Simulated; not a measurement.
A generator proposed this cell of Co3Ge4Ru.

```xyz
8
Lattice="3.5060 2.0242 2.8627 -3.5060 2.0242 2.8627 0.0000 -4.0484 2.8627" Properties=species:S:1:pos:R:3 pbc="T T T"
Co   -1.7530    2.0444    3.9433
Co   -0.8940   -2.5403    3.9433
Co    2.6470    0.4960    3.9433
Ge   -1.7530   -0.3156    3.1089
Ge    1.1498   -1.3603    3.1089
Ge    0.0000    0.0000    7.8492
Ge    0.6032    1.6760    3.1089
Ru    0.0000    0.0000    5.3461
```

Method: DFT PBE, scalar-relativistic, plane waves, PAW. Cutoff 420 eV; k points 4×4×4 on the computed 8-atom cell (Γ-centred); Gaussian smearing, width 0.10 eV; collinear spin from starting moments 3.0 3.0 3.0 0.0 0.0 0.0 0.0 0.0 μB.

The zero of energy is the elements' standard structures at the same level; no fitted shifts are applied.

Question: What does a single point on this coarse mesh give?

Answer: The pressure is -16.3 GPa (the mean over three directions, positive in compression), the largest force is 0.56 eV/Å, and the energy is −0.06 eV/atom against the elements. The shortest distance is 2.50 Å.

Question: Is it a good guess?

Answer: A fair one: relaxing gains about 0.13 eV/atom (the start's value is from the coarse mesh, so the gain is rough) in 13 ionic steps and ends at −0.19 eV/atom on the finer mesh. The symmetry stays R3 (No. 146). The volume per atom shrinks by 13.9 %, from 15.2 to 13.1 Å³. The shortest distance goes from 2.50 Å (Co–Ge and Ge–Ru) to 2.37 Å (Co–Ge). Conventional cell: a = 6.662 Å, c = 8.191 Å. Co is surrounded by 7 Ge at 2.37–2.72 Å, 4 Co at 2.80–2.93 Å and 2 Ru at 2.92 Å; around Ge on a site of symmetry 1 lie 5 Co at 2.39–2.69 Å, 1 Ru at 2.46 Å, 1 Ru at 2.66 Å and 6 Ge at 2.86–2.99 Å; Ru is surrounded by 4 Ge at 2.45–2.46 Å, 3 Ge at 2.66 Å and 6 Co at 2.92 Å; 1 more site not described.

The last run used collinear spin, a 12×12×12 mesh for its 8-atom cell and Gaussian smearing of 0.10 eV. Another magnetic order may lie lower. The relaxation can't lower the symmetry of the start, and the grade says only how near the guess is to its own end. Symmetry constrained the relaxation, so the result can be a saddle point.

Wall times with 8 atoms in the input, where recorded: PBE single point, 15 s; PBE cell relaxation (3 runs), 48 s to 10 min each. They ran on 4 threads of Intel Xeon Platinum 8259CL (Skylake/Cascade Lake). Launch command: `dft run input.yaml --threads 4 --pin off --max-ram 8192MiB --backend cpu --events-out ev --progress --plain --runs-dir out`. The times give a sense of scale, and aren't a controlled comparison. The hosts were shared with other jobs. The program was a development build.
